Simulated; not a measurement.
# PbClF: the cost of one run

Method: DFT PBE+D3(BJ), scalar-relativistic, plane waves, PAW.

1 further run of the same task is left out (it didn't finish).

### 1 The starting structure

It takes space group P4/nmm (No. 129, tetragonal). Conventional cell: a = 4.106 Å, b = 4.106 Å, c = 7.226 Å, α = 90.00°, β = 90.00°, γ = 90.00°. Around Pb (site symmetry 4mm) lie 4 F at 2.53 Å and 5 Cl at 3.09 to 3.20 Å. Around Cl (site symmetry 4mm) lie 5 Pb at 3.09 to 3.20 Å. F (site symmetry -4m2) is surrounded by 4 Pb at 2.53 Å.

As a file:

```cif
data_structure
_symmetry_space_group_name_H-M 'P 1'
_symmetry_Int_Tables_number 1
_cell_length_a 4.1062
_cell_length_b 4.1062
_cell_length_c 7.2264
_cell_angle_alpha 90.000
_cell_angle_beta 90.000
_cell_angle_gamma 90.000
_cell_volume 121.84
loop_
_atom_site_label
_atom_site_type_symbol
_atom_site_fract_x
_atom_site_fract_y
_atom_site_fract_z
_atom_site_occupancy
Pb1 Pb 0.50000 0.00000 0.20550 1
Pb2 Pb 0.00000 0.50000 0.79450 1
Cl1 Cl 0.50000 0.00000 0.64850 1
Cl2 Cl 0.00000 0.50000 0.35150 1
F1 F 0.00000 0.00000 0.00000 1
F2 F 0.50000 0.50000 0.00000 1
```

Source of the structure: the Crystallography Open Database.

(A quick probe on a coarse mesh, which set the mesh and smearing, is not shown.)

### 3 Relaxing cell and atoms

input.yaml reads:

```yaml
crystal:
  lattice:
    - [4.1062, 0.0, 0.0]
    - [0.0, 4.1062, 0.0]
    - [0.0, 0.0, 7.2264]
  atoms:
    - { symbol: Pb, position: [0.5, 0.0, 0.2055] }
    - { symbol: Pb, position: [0.0, 0.5, 0.7945] }
    - { symbol: Cl, position: [0.5, 0.0, 0.6485] }
    - { symbol: Cl, position: [0.0, 0.5, 0.3515] }
    - { symbol: F, position: [0.0, 0.0, 0.0] }
    - { symbol: F, position: [0.5, 0.5, 0.0] }
basis:
  ecutwfc: 420
kpoints:
  mp_grid: { grid: [6, 6, 4] }
hamiltonian:
  xc: pbe
  dispersion: d3bj
scf:
  occupations: { method: gaussian, width: 0.02 }
output:
  forces: true
  stress: true
  eigenvalues: true
relax:
  adjacent_minimum: "off"
  f_tol: 0.005
  max_steps: 80
  cell: { stress_tol: 0.05 }
```

Run with:

```
dft run input.yaml --threads 1 --pin off --max-ram 2560MiB --backend cpu --events-out ev --progress --plain --runs-dir out
```

What time and memory should one allow on 1 thread of Arm Neoverse V2, shared host?

About 33 s, with a peak of 0.42 GiB.
